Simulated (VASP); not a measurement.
# InGaAs2 (Ima2) in VASP: settings compared

One crystal, InGaAs2, is run at these levels: LDA, PBEsol, PBE; tasks: relaxation of cell and atoms.

Everything below comes from runs of VASP 6.6.1. Logs are shortened: lines on timing, memory, paths and dates and some standing lists are left out, and cuts for length are marked.

### 1 The structure

The structure is orthorhombic, space group Ima2 (No. 46). Conventional cell: a = 8.287 Å, b = 8.287 Å, c = 11.720 Å, α = 90.00°, β = 90.00°, γ = 90.00°. Around In (site symmetry m) lie 4 As at 2.54 Å. Around In (site symmetry 2) lie 4 As at 2.54 Å. Around Ga (site symmetry 2) lie 4 As at 2.54 Å. Around Ga (site symmetry m) lie 4 As at 2.54 Å. As (site symmetry 1) is surrounded by 2 In at 2.54 Å and 2 Ga at 2.54 Å. Around As (site symmetry m) lie 1 In at 2.54 Å and 3 Ga at 2.54 Å. As (site symmetry m) has 3 In at 2.54 Å and 1 Ga at 2.54 Å as nearest neighbours.

The cell comes from a database or a generator and needn't be the stable form of this composition.

### 2 Relaxation of cell and atoms, LDA

INCAR reads:

```
ALGO     = Normal         # electronic algorithm
EDIFF    = 1E-6           # SCF threshold, eV
EDIFFG   = -0.01          # ionic threshold
ENCUT    = 520            # plane-wave cutoff, eV
GGA      = CA             # functional
IBRION   = 2              # ionic algorithm
ISIF     = 3              # what is computed and relaxed
ISMEAR   = 0              # smearing method
LASPH    = T              # aspherical terms in the spheres
LCHARG   = F              # write CHGCAR
LREAL    = F              # projectors in reciprocal space
LWAVE    = F              # write WAVECAR
NELM     = 80             # most SCF steps
NSW      = 60             # ionic steps
PREC     = Accurate       # precision mode
SIGMA    = 0.03           # smearing width, eV
```

KPOINTS reads:

```
k-points
0
Gamma
  4 4 4
```

POSCAR reads:

```
InGaAs2
1.0
    0.0000000000      5.8600000000      5.8600000000
    5.8600000000      0.0000000000      5.8600000000
    5.8600000000      5.8600000000      0.0000000000
In Ga As
4 4 8
Direct
    0.0000000000      0.0000000000      0.0000000000
    0.0000000000      0.5000000000      0.0000000000
    0.5000000000      0.5000000000      0.0000000000
    0.5000000000      0.5000000000      0.5000000000
    0.0000000000      0.0000000000      0.5000000000
    0.0000000000      0.5000000000      0.5000000000
    0.5000000000      0.0000000000      0.0000000000
    0.5000000000      0.0000000000      0.5000000000
    0.1250000000      0.1250000000      0.1250000000
    0.1250000000      0.1250000000      0.6250000000
    0.1250000000      0.6250000000      0.1250000000
    0.1250000000      0.6250000000      0.6250000000
    0.6250000000      0.1250000000      0.1250000000
    0.6250000000      0.1250000000      0.6250000000
    0.6250000000      0.6250000000      0.1250000000
    0.6250000000      0.6250000000      0.6250000000
```

Potentials or basis: VASP PAW LDA potentials, release 64 (In_d, Ga_d, As).

Command:

```console
cat potpaw_LDA.64/In_d/POTCAR potpaw_LDA.64/Ga_d/POTCAR potpaw_LDA.64/As/POTCAR > POTCAR
mpirun -np 1 vasp_std > vasp.out
```

OUTCAR:

```text
EDIFF = 1E-6
   EDIFFG = -0.01
   ENCUT = 520
   GGA = CA
   IBRION = 2
   ISIF = 3
   ISMEAR = 0
   LASPH = T
   LREAL = F
   NELM = 80
   NSW = 60
   PREC = Accurate

 ion  position               nearest neighbor table
   1  0.000  0.000  0.000-   9 2.54  10 2.54  11 2.54  13 2.54
   2  0.000  0.500  0.000-   9 2.54  11 2.54  12 2.54  15 2.54
   3  0.500  0.500  0.000-  11 2.54  13 2.54  15 2.54  16 2.54
   4  0.500  0.500  0.500-  12 2.54  14 2.54  15 2.54  16 2.54
   5  0.000  0.000  0.500-   9 2.54  10 2.54  12 2.54  14 2.54
   6  0.000  0.500  0.500-  10 2.54  11 2.54  12 2.54  16 2.54
[... 8 lines left out ...]
  15  0.625  0.625  0.125-   2 2.54   3 2.54   4 2.54   7 2.54
  16  0.625  0.625  0.625-   3 2.54   4 2.54   6 2.54   8 2.54

  LATTYP: Found a face centered cubic cell.
 ALAT       =    11.7200000000

  Lattice vectors:

 A1 = (   0.0000000000,   5.8600000000,   5.8600000000)
 A2 = (   5.8600000000,   0.0000000000,   5.8600000000)
 A3 = (   5.8600000000,   5.8600000000,   0.0000000000)

Analysis of symmetry for initial positions (statically):
=====================================================================
 Subroutine PRICEL returns:
 Original cell was already a primitive cell.

 Routine SETGRP: Setting up the symmetry group for a
 face centered cubic supercell.

 Subroutine GETGRP returns: Found  4 space group operations
 (whereof  2 operations were pure point group operations)
 out of a pool of 48 trial point group operations.

The static configuration has the point symmetry C_1h.
 The point group associated with its full space group is C_2v.

Analysis of symmetry for dynamics (positions and initial velocities):
=====================================================================
 Subroutine PRICEL returns:
 Original cell was already a primitive cell.

 Routine SETGRP: Setting up the symmetry group for a
 face centered cubic supercell.

 Subroutine GETGRP returns: Found  4 space group operations
 (whereof  2 operations were pure point group operations)
 out of a pool of 48 trial point group operations.

The dynamic configuration has the point symmetry C_1h.
 The point group associated with its full space group is C_2v.

 Subroutine INISYM returns: Found  4 space group operations
 (whereof  2 operations are pure point group operations),
 and found     1 'primitive' translations

----------------------------------------------------------------------------------------

                                     Primitive cell

  volume of cell :     402.4601

  direct lattice vectors                    reciprocal lattice vectors
     0.000000000  5.860000000  5.860000000    -0.085324232  0.085324232  0.085324232
     5.860000000  0.000000000  5.860000000     0.085324232 -0.085324232  0.085324232
     5.860000000  5.860000000  0.000000000     0.085324232  0.085324232 -0.085324232

  length of vectors
     8.287291476  8.287291476  8.287291476     0.147785905  0.147785905  0.147785905

  position of ions in fractional coordinates (direct lattice)
     0.000000000  0.000000000  0.000000000
     0.000000000  0.500000000  0.000000000
     0.500000000  0.500000000  0.000000000
     0.500000000  0.500000000  0.500000000
     0.000000000  0.000000000  0.500000000
     0.000000000  0.500000000  0.500000000
[... 8 lines left out ...]
     0.625000000  0.625000000  0.125000000
     0.625000000  0.625000000  0.625000000

  ion indices of the primitive-cell ions
   primitive index   ion index
                 1           1
                 2           2
                 3           3
                 4           4
                 5           5
                 6           6
[... 8 lines left out ...]
                15          15
                16          16

----------------------------------------------------------------------------------------

 KPOINTS: k-points

Automatic generation of k-mesh.
 Grid dimensions read from file:
 generate k-points for:    4    4    4

 Generating k-lattice:

  Cartesian coordinates                     Fractional coordinates (reciprocal lattice)
    -0.021331058  0.021331058  0.021331058     0.250000000  0.000000000  0.000000000
     0.021331058 -0.021331058  0.021331058     0.000000000  0.250000000  0.000000000
     0.021331058  0.021331058 -0.021331058     0.000000000  0.000000000  0.250000000

  Length of vectors
     0.036946476  0.036946476  0.036946476

  Shift w.r.t. Gamma in fractional coordinates (k-lattice)
     0.000000000  0.000000000  0.000000000

 Subroutine IBZKPT returns following result:
 ===========================================

 Found     18 irreducible k-points:

 Following reciprocal coordinates:
            Coordinates               Weight
  0.000000  0.000000  0.000000      1.000000
  0.250000  0.000000  0.000000      4.000000
  0.000000  0.250000  0.000000      4.000000
  0.500000  0.000000  0.000000      2.000000
  0.000000  0.500000  0.000000      2.000000
  0.250000  0.250000  0.000000      4.000000
[... 10 lines left out ...]
 -0.250000  0.500000  0.250000      4.000000
  0.500000  0.250000 -0.250000      2.000000
   k-points           NKPTS =     18   k-points in BZ     NKDIM =     18   number of bands    NBANDS=     86
   number of dos      NEDOS =    301   number of ions     NIONS =     16
   total plane-waves  NPLWV = 262144
   dimension x,y,z NGX =    64 NGY =   64 NGZ =   64
   dimension x,y,z NGXF=   128 NGYF=  128 NGZF=  128
   ions per type =               4   4   8
   NGX,Y,Z   is equivalent  to a cutoff of  12.84, 12.84, 12.84 a.u.
   NGXF,Y,Z  is equivalent  to a cutoff of  25.68, 25.68, 25.68 a.u.
 SYSTEM =  unknown system
   PREC   = accura    normal or accurate (medium, high low for compatibility)
   ISTART =      0    job   : 0-new  1-cont  2-samecut
   ICHARG =      2    charge: 1-file 2-atom 10-const
   ISPIN  =      1    spin polarized calculation?
   LNONCOLLINEAR =      F non collinear calculations
   LSORBIT =      F    spin-orbit coupling
   LASPH  =      T    aspherical Exc in radial PAW
   ENCUT  =  520.0 eV  38.22 Ry    6.18 a.u.  15.41 15.41 15.41*2*pi/ulx,y,z
   NELM   =     80;   NELMIN=  2; NELMDL= -5     # of ELM steps
   EDIFF  = 0.1E-05   stopping-criterion for ELM
   LREAL  =      F    real-space projection
   EDIFFG = -.1E-01   stopping-criterion for IOM
   NSW    =     60    number of steps for IOM
   IBRION =      2    ionic relax: 0-MD 1-quasi-New 2-CG
   NFREE  =      1    steps in history (QN), initial steepest desc. (CG)
   ISIF   =      3    stress and relaxation
   ISYM   =      2    0-nonsym 1-usesym 2-fastsym
   POTIM  = 0.5000    time-step for ionic-motion
   TEBEG  =    0.0;   TEEND  =   0.0 temperature during run
   PSTRESS=    0.0 pullay stress
   NELECT =     144.0000    total number of electrons
   NUPDOWN=      -1.0000    fix difference up-down
   EMIN   =  10.00;   EMAX   =-10.00  energy-range for DOS
   EFERMI =   0.00;   METHOD = LEGACY
   ISMEAR =     0;   SIGMA  =   0.03  broadening in eV -4-tet -1-fermi 0-gaus
   EFERMI_NEDOS =   21; number of points for ismear=-14 and -15
   IALGO  =     38    algorithm
   IMIX   =      4    mixing-type and parameters
     AMIX     =   0.40;   BMIX     =  1.00
     AMIX_MAG =   1.60;   BMIX_MAG =  1.00
  volume/ion in A,a.u.               =      25.15       169.75
  Fermi-wavevector in a.u.,A,eV,Ry     =   1.162219  2.196276 18.378117  1.350753
  Thomas-Fermi vector in A             =   2.298783
   LORBIT       =      0    0 simple, 1 ext, 2 COOP (PROOUT), +10 PAW based schemes
   GGA     = CA    functional components
   LHFCALC =     F    Hartree Fock is set to
   AEXX    =    0.0000 exact exchange contribution
   IVDW    =     0    specifies the selected vdW correction
   LEPSILON=     F    determine dielectric tensor
   LRPA    =     F    only Hartree local field effects (RPA)
 conjugate gradient relaxation of ions
 non-spin polarized calculation
 Gauss-broadening in eV      SIGMA  =   0.03
  energy-cutoff  :      520.00
  volume of cell :      402.46
 maximum number of plane-waves:     10882
 NGX is ok and might be reduce to    64
   NGX = 31   NGY = 31   NGZ = 31

--------------------------------------- Ionic step        1  -------------------------------------------

 number of electron     144.0000012 magnetization

 Free energy of the ion-electron system (eV)
  ---------------------------------------------------
  ext. energy  EPLUGINS =         0.00000000
  ---------------------------------------------------
  free energy    TOTEN  =       -73.70022821 eV

  energy without entropy =      -73.69950789  energy(sigma->0) =      -73.69986805

 E-fermi :   4.1141     XC(G=0):  -9.6350

 val. band max:        4.1068244702   @ k =   0.0000   0.0000   0.0000
 cond. band min:       4.5061595362   @ k =   0.0000   0.0000   0.0000
 fundamental gap:      0.3993350659
 Fermi energy:         4.1141427075

 k-point     1 :       0.0000    0.0000    0.0000
  band No.  band energies     occupation
      1     -10.8317      2.00000
      2     -10.8274      2.00000
      3     -10.8220      2.00000
      4     -10.8056      2.00000
      5     -10.7985      2.00000
      6     -10.7895      2.00000
[... 1555 lines left out ...]
     83       7.4815      0.00000
     84       7.4815      0.00000
 [bands above 84 left out]

------------------------ aborting loop because EDIFF is reached ----------------------------------------

  FORCE on cell =-STRESS in cart. coord.  units (eV):
  Direction    XX          YY          ZZ          XY          YZ          ZX
  --------------------------------------------------------------------------------------
  -------------------------------------------------------------------------------------
  Total       -0.9329423     -1.0017612     -1.0017612      0.0000000      0.0366650      0.0000000
  in kB       -3.7140053     -3.9879705     -3.9879705      0.0000000      0.1459617      0.0000000
  external PRESSURE =      -3.8966488 kB  Pullay stress =       0.0000000 kB
[... 385 lines left out ...]
  energy  without entropy=      -74.2499596129  energy(sigma->0) =      -74.25017319

--------------------------------------- Ionic step        9  -------------------------------------------

 number of electron     143.9999964 magnetization

 Free energy of the ion-electron system (eV)
  ---------------------------------------------------
  ext. energy  EPLUGINS =         0.00000000
  ---------------------------------------------------
  free energy    TOTEN  =       -74.25051050 eV

  energy without entropy =      -74.25007876  energy(sigma->0) =      -74.25029463

 E-fermi :   4.2978     XC(G=0):  -9.7147

 val. band max:        4.2843178463   @ k =   0.0000   0.0000   0.0000
 cond. band min:       4.3113562820   @ k =   0.0000   0.0000   0.0000
 fundamental gap:      0.0270384357
 Fermi energy:         4.2978372700

 k-point     1 :       0.0000    0.0000    0.0000
  band No.  band energies     occupation
      1     -10.7998      2.00000
      2     -10.7988      2.00000
      3     -10.7959      2.00000
      4     -10.7850      2.00000
      5     -10.7640      2.00000
      6     -10.7509      2.00000
[... 1555 lines left out ...]
     83       7.7917      0.00000
     84       7.7917      0.00000
 [bands above 84 left out]

------------------------ aborting loop because EDIFF is reached ----------------------------------------

  FORCE on cell =-STRESS in cart. coord.  units (eV):
  Direction    XX          YY          ZZ          XY          YZ          ZX
  --------------------------------------------------------------------------------------
  -------------------------------------------------------------------------------------
  Total       -0.0278844      0.0072321      0.0072321     -0.0000000     -0.0434407      0.0000000
  in kB       -0.1129722      0.0293004      0.0293004     -0.0000000     -0.1759979      0.0000000
  external PRESSURE =      -0.0181238 kB  Pullay stress =       0.0000000 kB
[... 31 lines left out ...]
  FREE ENERGIE OF THE ION-ELECTRON SYSTEM (eV)
  ---------------------------------------------------
  free  energy   TOTEN  =       -74.2505105025 eV

  energy  without entropy=      -74.2500787643  energy(sigma->0) =      -74.25029463

 reached required accuracy - stopping structural energy minimisation
```

Run time: 52 min. Hardware: 1 thread of AMD EPYC 9R45 (Zen 5), shared host; peak memory 0.74 GiB.

What came out:

```yaml
Free_energy: -74.2505 eV
Relaxed_volume: 24.72 Å³/atom
Relaxed_cell: a = 8.242 Å, b = 8.236 Å, c = 8.236 Å, α = 60.10°, β = 59.98°, γ = 59.98°
Space_group_after_relaxing_to_0.05_Å: Ima2 (No. 46)
Energy_gained_by_relaxing: 34.4 meV/atom
Ionic_steps: 9
Pressure_after_relaxing: 0.0 GPa
Largest_force_after_relaxing: 0.008 eV/Å
Band_gap_on_the_k_mesh: 0.03 eV, direct
```

Forces on the atoms (eV/Å):
```
In   0.000  0.000  0.000
In   0.005  0.000  0.000
In   0.005  0.000  0.000
In   0.000  0.000  0.000
Ga  -0.001  0.000  0.000
Ga  -0.001 -0.004  0.004
Ga  -0.001  0.004 -0.004
Ga  -0.001  0.000  0.000
As   0.000  0.000 -0.003
As  -0.002  0.001 -0.001
As  -0.001  0.005 -0.005
As   0.000  0.000  0.003
As   0.000  0.003  0.000
As  -0.002 -0.001  0.001
As  -0.001 -0.005  0.005
As   0.000 -0.003  0.000
```

Step by step:
| step | energy change (eV) | largest force (eV/Å) | pressure (GPa) | volume (Å³) |
| --- | --- | --- | --- | --- |
| 1 | 0.0000 | 1.3090 | -0.39 | 402.46 |
| 2 | -0.4306 | 0.6119 | -0.31 | 398.91 |
| 3 | -0.5400 | 0.2435 | -0.04 | 395.92 |
| 4 | -0.5403 | 0.2366 | -0.06 | 396.06 |
| 5 | -0.5489 | 0.0653 | 0.03 | 395.37 |
| 6 | -0.5495 | 0.0570 | 0.06 | 395.16 |
| 7 | -0.5502 | 0.0218 | -0.04 | 395.74 |
| 8 | -0.5502 | 0.0230 | -0.03 | 395.69 |
| 9 | -0.5503 | 0.0076 | 0.00 | 395.46 |

Final structure:
```
CELL_PARAMETERS angstrom
0.00000 5.82766 5.82766
5.81700 -0.00257 5.83023
5.81700 5.83023 -0.00257
ATOMIC_POSITIONS crystal
In 0.99996 0.00117 0.99890
In 0.00080 0.49920 0.99920
In 0.50080 0.49920 0.99920
In 0.49996 0.49890 0.50117
Ga 0.00003 0.99997 0.49997
Ga 0.99984 0.49975 0.50057
Ga 0.49984 0.00057 0.99975
Ga 0.50003 0.99997 0.49997
As 0.13498 0.11496 0.13489
As 0.12960 0.12973 0.61106
As 0.11962 0.61993 0.14083
As 0.11517 0.63489 0.61496
As 0.61517 0.11496 0.13489
As 0.62960 0.11106 0.62973
As 0.61962 0.64082 0.11993
As 0.63498 0.63489 0.61496
```

Caveat: spin-orbit coupling is left out, which moves the levels of the heavy elements.

### 3 Relaxation of cell and atoms, PBEsol

Changes to INCAR since step 2:

```diff
@@ -4,3 +4,3 @@
 ENCUT    = 520            # plane-wave cutoff, eV
-GGA      = CA             # functional
+GGA      = PS             # functional
 IBRION   = 2              # ionic algorithm
```

KPOINTS is that of step 2.

POSCAR is that of step 2.

Potentials or basis: VASP PAW PBE potentials, release 64 (In_d, Ga_d, As).

Command:

```console
cat potpaw_PBE.64/In_d/POTCAR potpaw_PBE.64/Ga_d/POTCAR potpaw_PBE.64/As/POTCAR > POTCAR
mpirun -np 1 vasp_std > vasp.out
```

It took 58 min on 1 thread of AMD EPYC 9R45 (Zen 5), shared host; peak memory 0.91 GiB.

Results (log left out):

```yaml
Free_energy: -69.9021 eV
Relaxed_volume: 25.44 Å³/atom
Relaxed_cell: a = 8.320 Å, b = 8.315 Å, c = 8.315 Å, α = 60.10°, β = 59.98°, γ = 59.98°
Space_group_after_relaxing_to_0.05_Å: Ima2 (No. 46)
Energy_gained_by_relaxing: 35.4 meV/atom
Ionic_steps: 9
Pressure_after_relaxing: 0.0 GPa
Largest_force_after_relaxing: 0.007 eV/Å
Band_gap_on_the_k_mesh: 0.02 eV, direct
```

Forces in eV/Å, atoms in the order of the input:
```
In  -0.002  0.002 -0.002
In   0.006  0.000  0.000
In   0.006  0.000  0.000
In  -0.002 -0.002  0.002
Ga   0.004  0.000  0.000
Ga  -0.002  0.003 -0.003
Ga  -0.002 -0.003  0.003
Ga   0.004  0.000  0.000
As  -0.002 -0.002 -0.007
As  -0.002  0.000  0.000
As   0.000 -0.003  0.003
As  -0.002  0.002  0.007
As  -0.002  0.007  0.002
As  -0.002  0.000  0.000
As   0.000  0.003 -0.003
As  -0.002 -0.007 -0.002
```

The path:
| step | energy change (eV) | largest force (eV/Å) | pressure (GPa) | volume (Å³) |
| --- | --- | --- | --- | --- |
| 1 | 0.0000 | 1.3611 | 1.43 | 402.46 |
| 2 | -0.4410 | 0.5340 | -1.03 | 415.67 |
| 3 | -0.4623 | 0.3641 | -1.57 | 419.29 |
| 4 | -0.5629 | 0.1186 | 0.09 | 406.49 |
| 5 | -0.5630 | 0.1213 | 0.04 | 406.85 |
| 6 | -0.5658 | 0.0461 | 0.01 | 406.94 |
| 7 | -0.5663 | 0.0324 | 0.00 | 406.98 |
| 8 | -0.5663 | 0.0338 | 0.00 | 406.99 |
| 9 | -0.5665 | 0.0072 | 0.00 | 406.97 |

Final structure:
```cif
data_structure
_symmetry_space_group_name_H-M 'P 1'
_symmetry_Int_Tables_number 1
_cell_length_a 8.3205
_cell_length_b 8.3150
_cell_length_c 8.3150
_cell_angle_alpha 60.104
_cell_angle_beta 59.978
_cell_angle_gamma 59.978
_cell_volume 406.97
loop_
_atom_site_label
_atom_site_type_symbol
_atom_site_fract_x
_atom_site_fract_y
_atom_site_fract_z
_atom_site_occupancy
In1 In 0.99995 0.00114 0.99896 1
In2 In 0.00076 0.49924 0.99924 1
In3 In 0.50076 0.49924 0.99924 1
In4 In 0.49995 0.49896 0.50114 1
Ga1 Ga 0.00011 0.99989 0.49989 1
Ga2 Ga 0.99984 0.49995 0.50036 1
Ga3 Ga 0.49984 0.00036 0.99995 1
Ga4 Ga 0.50011 0.99989 0.49989 1
As1 As 0.13497 0.11507 0.13482 1
As2 As 0.12957 0.12974 0.61112 1
As3 As 0.11966 0.61987 0.14081 1
As4 As 0.11514 0.63482 0.61507 1
As5 As 0.61514 0.11507 0.13482 1
As6 As 0.62957 0.11112 0.62974 1
As7 As 0.61966 0.64081 0.11987 1
As8 As 0.63497 0.63482 0.61507 1
```

Levels at points of the mesh, in eV from the valence-band top:
| k point | band 68 | band 69 | band 70 | band 71 | band 72 | band 73 | band 74 | band 75 | band 76 | band 77 |
| --- | --- | --- | --- | --- | --- | --- | --- | --- | --- | --- |
| (0.00, 0.00, 0.00) | -0.90 | -0.84 | -0.25 | -0.08 | 0.00 | 0.02 | 0.58 | 0.78 | 0.88 | 1.03 |
| (0.50, 0.00, 0.00) | -1.77 | -0.65 | -0.65 | -0.56 | -0.56 | 1.09 | 1.09 | 2.01 | 2.01 | 2.17 |
| (0.00, 0.50, 0.00) | -1.64 | -0.75 | -0.75 | -0.47 | -0.46 | 0.83 | 1.40 | 1.90 | 1.92 | 1.96 |
| (0.50, 0.50, 0.00) | -1.41 | -1.30 | -1.16 | -1.02 | -0.86 | 1.85 | 1.89 | 2.32 | 2.35 | 2.67 |
| (0.00, 0.50, 0.50) | -1.53 | -1.22 | -1.13 | -1.13 | -0.89 | 1.83 | 2.02 | 2.50 | 2.51 | 2.51 |

Caveat: the PAW data sets were made with another functional, which shifts forces and pressure a little; spin-orbit coupling is left out, which moves the levels of the heavy elements. Expect the measured gap to be larger: semilocal functionals such as PBEsol lack the derivative discontinuity.

(Continued in part 2 of 2.)
